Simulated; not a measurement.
Cu Kα1 powder pattern (kinematic, no thermal factors).
2θ (°) (relative intensity): 20.26 (1, 1 1 1), 33.38 (47, 2 2 0), 39.37 (100, 3 1 1), 41.19 (25, 2 2 2), 59.67 (15, 4 2 2), 63.70 (29, 5 1 1), 70.12 (23, 4 4 0), 79.92 (6, 6 2 0), 83.51 (10, 5 3 3), 84.69 (9, 6 2 2)

The pattern is computed from a structure relaxed with DFT PBE, scalar-relativistic, plane waves, PAW. No spin polarisation. Its elements are Al, Sc.

Give the structure.

ScAl₂.
Space group Fd-3m:1 (No. 227). a = 7.585 Å, b = 7.585 Å, c = 7.585 Å, α = 90.00°, β = 90.00°, γ = 90.00°
| atom | site | symmetry | x | y | z |
| --- | --- | --- | --- | --- | --- |
| Sc | 8b | -43m | 0.0000 | 0.0000 | 0.5000 |
| Al | 16c | .-3m | 0.1250 | 0.1250 | 0.1250 |

A pattern alone doesn't exclude other cells with like lines; this is the one computed.

It was reached by relaxing an invented guess, and it needn't be the stable form of this composition.

Wall times with 6 atoms in the input, where recorded: PBE cell relaxation, 7.3 s; PBE single point, 31 s. They ran on one thread of Intel Xeon 6975P-C (Granite Rapids). The times give a sense of scale, and aren't a controlled comparison. The hosts were shared with other jobs. The program was a development build.
